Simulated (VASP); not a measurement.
# Ni (Fd-3m) in VASP: notebook, part 2 of 2

VASP 6.6.1. The steps go on from the part before.

**3. Electric field gradients, r2SCAN, collinear spin, typed start**

File POSCAR:

```
Ni
1.0
    0.0000000000      2.5500541648      2.5500541648
    2.5500541648      0.0000000000      2.5500541648
    2.5500541648      2.5500541648      0.0000000000
Ni
2
Direct
    0.0000000000      0.0000000000      0.0000000000
    0.2500000000      0.2500000000      0.2500000000
```

File INCAR.step1:

```
  ALGO = Normal
  EDIFF = 1E-4
  ENCUT = 520
  GGA = PE
  ISMEAR = -1
  ISPIN = 2
  LASPH = True
  LCHARG = False
  LMAXMIX = 4
  LREAL = False
  LWAVE = True
  MAGMOM = 1.5 1.5
  NBANDS = 21
  NELM = 150
  PREC = Accurate
  SIGMA = 0.05
```

File INCAR.step2:

```
  ALGO = Normal
  EDIFF = 1E-8
  ENCUT = 520
  ISIF = 2
  ISMEAR = -1
  ISPIN = 2
  ISTART = 1
  LASPH = True
  LCHARG = False
  LEFG = True
  LMAXMIX = 4
  LMIXTAU = True
  LORBIT = 11
  LREAL = False
  LWAVE = False
  MAGMOM = 1.5 1.5
  METAGGA = R2SCAN
  NBANDS = 21
  NELM = 150
  PREC = Accurate
  SIGMA = 0.05
```

File KPOINTS:

```
k-points
0
Gamma
  11 11 11
```

Potentials or basis: VASP PAW PBE potentials, release 64 (Ni).

Command:

```console
$ cat potpaw_PBE.64/Ni/POTCAR > POTCAR
$ cp INCAR.step1 INCAR
$ mpirun -np 1 vasp_std > vasp.out
$ cp INCAR.step2 INCAR
$ mpirun -np 1 vasp_std > vasp.out
```

OUTCAR:

```text
EDIFF = 1E-8
   ENCUT = 520
   ISIF = 2
   ISMEAR = -1
   ISPIN = 2
   ISTART = 1
   LASPH = True
   LORBIT = 11
   LREAL = False
   METAGGA = R2SCAN
   NELM = 150
   PREC = Accurate

 ion  position               nearest neighbor table
   1  0.000  0.000  0.000-   2 2.21   2 2.21   2 2.21   2 2.21
   2  0.250  0.250  0.250-   1 2.21   1 2.21   1 2.21   1 2.21

  LATTYP: Found a face centered cubic cell.
 ALAT       =     5.1001083296

  Lattice vectors:

 A1 = (   0.0000000000,   2.5500541648,   2.5500541648)
 A2 = (   2.5500541648,   0.0000000000,   2.5500541648)
 A3 = (   2.5500541648,   2.5500541648,   0.0000000000)

Analysis of symmetry for initial positions (statically):
=====================================================================
 Subroutine PRICEL returns:
 Original cell was already a primitive cell.

[... 1375 lines left out ...]
      1.27503      1.27503      1.27503         0.000000      0.000000      0.000000
 -----------------------------------------------------------------------------------
    total drift:                                0.000000      0.000000      0.000000

  FREE ENERGIE OF THE ION-ELECTRON SYSTEM (eV)
  ---------------------------------------------------
  free  energy   TOTEN  =       -21.3739905069 eV

  energy  without entropy=      -21.3476506578  energy(sigma->0) =      -21.36082058

 Electric field gradients (V/A^2)
---------------------------------------------------------------------
 ion       V_xx      V_yy      V_zz      V_xy      V_xz      V_yz
---------------------------------------------------------------------
   1       0.000    -0.000    -0.000    -0.000    -0.000    -0.000
   2       0.000    -0.000    -0.000    -0.000    -0.000    -0.000
---------------------------------------------------------------------

 Electric field gradients after diagonalization (V/A^2)
 (convention: |V_zz| > |V_xx| > |V_yy|)
----------------------------------------------------------------------
 ion       V_xx      V_yy      V_zz     asymmetry (V_yy - V_xx)/ V_zz
----------------------------------------------------------------------
   1       0.000     0.000    -0.000       0.000
   2       0.000     0.000    -0.000       0.000
----------------------------------------------------------------------

           NMR quadrupolar parameters

 Cq : quadrupolar parameter    Cq=e*Q*V_zz/h
 eta: asymmetry parameters     (V_yy - V_xx)/ V_zz
 Q  : nuclear electric quadrupole moment in mb (millibarn)
----------------------------------------------------------------------
 ion       Cq(MHz)       eta       Q (mb)
----------------------------------------------------------------------
   1      -0.000       0.000       1.000
   2      -0.000       0.000       1.000
----------------------------------------------------------------------

 total charge

# of ion       s       p       d       tot
------------------------------------------
    1        0.561   0.356   8.334   9.251
    2        0.561   0.356   8.334   9.251
--------------------------------------------------
tot          1.123   0.712  16.667  18.502

 magnetization (x)

# of ion       s       p       d       tot
------------------------------------------
    1       -0.023  -0.031   0.926   0.872
    2       -0.023  -0.031   0.926   0.872
--------------------------------------------------
tot         -0.045  -0.062   1.851   1.743
```

Run time: 4.9 min. Hardware: 1 thread of AMD EPYC 9R45 (Zen 5), shared host; peak memory 0.19 GiB.

What came out:

| Quantity | Value |
| --- | --- |
| Free energy | -21.3740 eV |
| Pressure | -3.9 GPa |
| Band gap on the k mesh | none (metal or under the smearing width) |
| Net moment | 1.73 μB per cell |
| Site moments | Ni +0.87 μB |
| Valence electrons inside the program's atomic spheres | Ni 9.25 |

Levels at points of the mesh, in eV from the Fermi level:
Spin up:
```csv
k point,band 7,band 8,band 9,band 10,band 11,band 12,band 13,band 14,band 15,band 16
"(0.00, 0.00, 0.00)",-2.21,-2.21,-2.21,-1.21,-1.21,11.86,11.86,11.86,12.40,12.40
```
Spin down:
| k point | band 5 | band 6 | band 7 | band 8 | band 9 | band 10 | band 11 | band 12 | band 13 | band 14 |
| --- | --- | --- | --- | --- | --- | --- | --- | --- | --- | --- |
| (0.00, 0.00, 0.00) | -2.50 | -2.50 | -0.82 | -0.82 | -0.82 | -0.03 | -0.03 | 12.02 | 12.02 | 12.02 |

Electric field gradients, principal values (V/Å²):
| atom | Vxx | Vyy | Vzz |
| --- | --- | --- | --- |
| 1 Ni | 0.000 | 0.000 | 0.000 |
| 2 Ni | 0.000 | 0.000 | 0.000 |

Caveat: the PAW data sets were made with another functional, which shifts forces and pressure a little.
